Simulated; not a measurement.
## Calculated ¹¹⁹Sn Mössbauer parameters for SnS2

Cell: an entry of the Crystallography Open Database (COD), ions relaxed with PBE at fixed cell.

```
CELL_PARAMETERS angstrom
3.60500 0.00000 0.00000
-1.80250 3.12202 0.00000
0.00000 0.00000 5.46000
ATOMIC_POSITIONS crystal
Sn 0.00000 0.00000 0.00000
S 0.66667 0.33333 0.72870
S 0.33333 0.66667 0.27130
```

Sites (sets of like atoms) are named by element and the number of their first atom in this list.

Computed with an electronic-structure code: DFT, r2SCAN, plane waves and PAW, scalar-relativistic, 500 eV cutoff, Γ-centred 14×14×8 k-points, Fermi–Dirac smearing 0.02 eV.

Isomer shifts (against SnO₂) follow from the electron density at the nucleus, δ = α(ρ − ρ₀), with α = 0.093 mm s⁻¹ a₀³ and ρ₀ = 183072.84 a₀⁻³ from a line fitted to 8 measured compounds at this level of theory (rms miss 0.14 mm/s). ΔE_Q = ½eQV_zz(1 + η²/3)^½ with Q = -0.132 b for the 23.9 keV state.

(1) Where do the absorption lines lie?

Answers

(1) Sn (1 atom a cell): δ = 1.07, |ΔE_Q| = 0.06 mm/s, a doublet too narrow to resolve, seen as one line at 1.07 mm/s.

At this cell the r2SCAN pressure is 5 GPa, so with r2SCAN the cell would grow if it were relaxed. The largest force is 0.3 eV/Å, so the atoms aren't at the calculated equilibrium and relaxing them would move these values. Without spin–orbit coupling (the program notes it for Sn) the gradients can shift by some per cent, and by up to a factor of two, as the program warns. With these PAW files V_zz is typically within 2 to 3 % of all-electron values, but misses above 10 % occur on Sn.

Run time: the run behind this (3 atoms in its input) took 13 s of wall time on one thread of Intel Xeon 6975P-C (Granite Rapids), with a peak memory of 0.65 GiB. The command was `dft run input.yaml --threads 1 --pin off --max-ram 3072MiB --backend cpu --events-out ev --progress --plain --runs-dir out`. The host was shared, and the program was a development build.
